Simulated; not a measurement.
# Ru44O: the cost of one run

Method: DFT PBE, scalar-relativistic, plane waves, PAW.

### 1 The starting structure

The structure is trigonal, space group P3m1 (No. 156). The conventional cell has a = 5.412 Å, b = 5.412 Å, c = 38.810 Å, α = 90.00°, β = 90.00°, γ = 120.00°. Ru (site symmetry m) has 9 Ru at 2.65 to 2.71 Å as nearest neighbours. Around Ru (site symmetry 3m) lie 12 Ru at 2.65 to 2.71 Å. Ru (site symmetry m) is surrounded by 12 Ru at 2.65 to 2.71 Å. Only part of the 23 independent sites is listed.

Coordinates:

```
CELL_PARAMETERS angstrom
5.41200 0.00000 0.00000
2.70600 4.68693 0.00000
0.00000 0.00000 38.81000
ATOMIC_POSITIONS crystal
Ru 0.00000 0.00000 0.22417
Ru 0.16667 0.16667 0.27934
Ru 0.00000 0.00000 0.33450
Ru 0.16667 0.16667 0.38967
Ru 0.00000 0.00000 0.44483
Ru 0.16667 0.16667 0.50000
Ru 0.00000 0.00000 0.55517
Ru 0.16667 0.16667 0.61033
Ru 0.00000 0.00000 0.66550
Ru 0.16667 0.16667 0.72066
Ru 0.00000 0.00000 0.77583
Ru 0.00000 0.50000 0.22417
Ru 0.16667 0.66667 0.27934
Ru 0.00000 0.50000 0.33450
Ru 0.16667 0.66667 0.38967
Ru 0.00000 0.50000 0.44483
Ru 0.16667 0.66667 0.50000
Ru 0.00000 0.50000 0.55517
Ru 0.16667 0.66667 0.61033
Ru 0.00000 0.50000 0.66550
Ru 0.16667 0.66667 0.72066
Ru 0.00000 0.50000 0.77583
Ru 0.50000 0.00000 0.22417
Ru 0.66667 0.16667 0.27934
Ru 0.50000 0.00000 0.33450
Ru 0.66667 0.16667 0.38967
Ru 0.50000 0.00000 0.44483
Ru 0.66667 0.16667 0.50000
Ru 0.50000 0.00000 0.55517
Ru 0.66667 0.16667 0.61033
Ru 0.50000 0.00000 0.66550
Ru 0.66667 0.16667 0.72066
Ru 0.50000 0.00000 0.77583
Ru 0.50000 0.50000 0.22417
Ru 0.66667 0.66667 0.27934
Ru 0.50000 0.50000 0.33450
Ru 0.66667 0.66667 0.38967
Ru 0.50000 0.50000 0.44483
Ru 0.66667 0.66667 0.50000
Ru 0.50000 0.50000 0.55517
Ru 0.66667 0.66667 0.61033
Ru 0.50000 0.50000 0.66550
Ru 0.66667 0.66667 0.72066
Ru 0.50000 0.50000 0.77583
O 0.16667 0.16667 0.80675
```

### 2 Relaxing the atoms: Ru44O slab, no spin

Contents of input.yaml:

```yaml
crystal:
  lattice:
    - [5.412, 0.0, 0.0]
    - [2.706, 4.6869294853, 0.0]
    - [0.0, 0.0, 38.81]
  atoms:
    - { symbol: Ru, position: [0.0, 0.0, 0.2241690286] }
    - { symbol: Ru, position: [0.1666666667, 0.1666666667, 0.2793352229] }
    - { symbol: Ru, position: [0.0, 0.0, 0.3345014172] }
    - { symbol: Ru, position: [0.1666666667, 0.1666666667, 0.3896676114] }
    - { symbol: Ru, position: [0.0, 0.0, 0.4448338057] }
    - { symbol: Ru, position: [0.1666666667, 0.1666666667, 0.5] }
    - { symbol: Ru, position: [0.0, 0.0, 0.5551661943] }
    - { symbol: Ru, position: [0.1666666667, 0.1666666667, 0.6103323886] }
    - { symbol: Ru, position: [0.0, 0.0, 0.6654985828] }
    - { symbol: Ru, position: [0.1666666667, 0.1666666667, 0.7206647771] }
    - { symbol: Ru, position: [0.0, 0.0, 0.7758309714] }
    - { symbol: Ru, position: [0.0, 0.5, 0.2241690286] }
    - { symbol: Ru, position: [0.1666666667, 0.6666666667, 0.2793352229] }
    - { symbol: Ru, position: [0.0, 0.5, 0.3345014172] }
    - { symbol: Ru, position: [0.1666666667, 0.6666666667, 0.3896676114] }
    - { symbol: Ru, position: [0.0, 0.5, 0.4448338057] }
    - { symbol: Ru, position: [0.1666666667, 0.6666666667, 0.5] }
    - { symbol: Ru, position: [0.0, 0.5, 0.5551661943] }
    - { symbol: Ru, position: [0.1666666667, 0.6666666667, 0.6103323886] }
    - { symbol: Ru, position: [0.0, 0.5, 0.6654985828] }
    - { symbol: Ru, position: [0.1666666667, 0.6666666667, 0.7206647771] }
    - { symbol: Ru, position: [0.0, 0.5, 0.7758309714] }
    - { symbol: Ru, position: [0.5, 0.0, 0.2241690286] }
    - { symbol: Ru, position: [0.6666666667, 0.1666666667, 0.2793352229] }
    - { symbol: Ru, position: [0.5, 0.0, 0.3345014172] }
    - { symbol: Ru, position: [0.6666666667, 0.1666666667, 0.3896676114] }
    - { symbol: Ru, position: [0.5, 0.0, 0.4448338057] }
    - { symbol: Ru, position: [0.6666666667, 0.1666666667, 0.5] }
    - { symbol: Ru, position: [0.5, 0.0, 0.5551661943] }
    - { symbol: Ru, position: [0.6666666667, 0.1666666667, 0.6103323886] }
    - { symbol: Ru, position: [0.5, 0.0, 0.6654985828] }
    - { symbol: Ru, position: [0.6666666667, 0.1666666667, 0.7206647771] }
    - { symbol: Ru, position: [0.5, 0.0, 0.7758309714] }
    - { symbol: Ru, position: [0.5, 0.5, 0.2241690286] }
    - { symbol: Ru, position: [0.6666666667, 0.6666666667, 0.2793352229] }
    - { symbol: Ru, position: [0.5, 0.5, 0.3345014172] }
    - { symbol: Ru, position: [0.6666666667, 0.6666666667, 0.3896676114] }
    - { symbol: Ru, position: [0.5, 0.5, 0.4448338057] }
    - { symbol: Ru, position: [0.6666666667, 0.6666666667, 0.5] }
    - { symbol: Ru, position: [0.5, 0.5, 0.5551661943] }
    - { symbol: Ru, position: [0.6666666667, 0.6666666667, 0.6103323886] }
    - { symbol: Ru, position: [0.5, 0.5, 0.6654985828] }
    - { symbol: Ru, position: [0.6666666667, 0.6666666667, 0.7206647771] }
    - { symbol: Ru, position: [0.5, 0.5, 0.7758309714] }
    - { symbol: O, position: [0.1666666667, 0.1666666667, 0.8067508374] }
scf:
  occupations: { method: gaussian, width: 0.1 }
output:
  forces: true
  stress: false
  efg: {}
  write_density: true
  write_potential: true
  elf: true
  volumetric_format: npy
hamiltonian:
  xc: pbe
efield:
  axis: 3
  dipole_correction: true
kpoints:
  mp_grid: { grid: [8, 8, 1] }
relax:
  f_tol: 0.01
```

Launch:

```bash
dft run input.yaml --threads 8 --pin off --max-ram 24576MiB --backend cpu --events-out ev --progress --plain --runs-dir out
```

**Question.** How long does this run take on 8 threads of Intel Xeon Platinum 8488C (Sapphire Rapids), shared host, and how much memory does it need?

About 5.3 min, with a peak of 17 GiB.
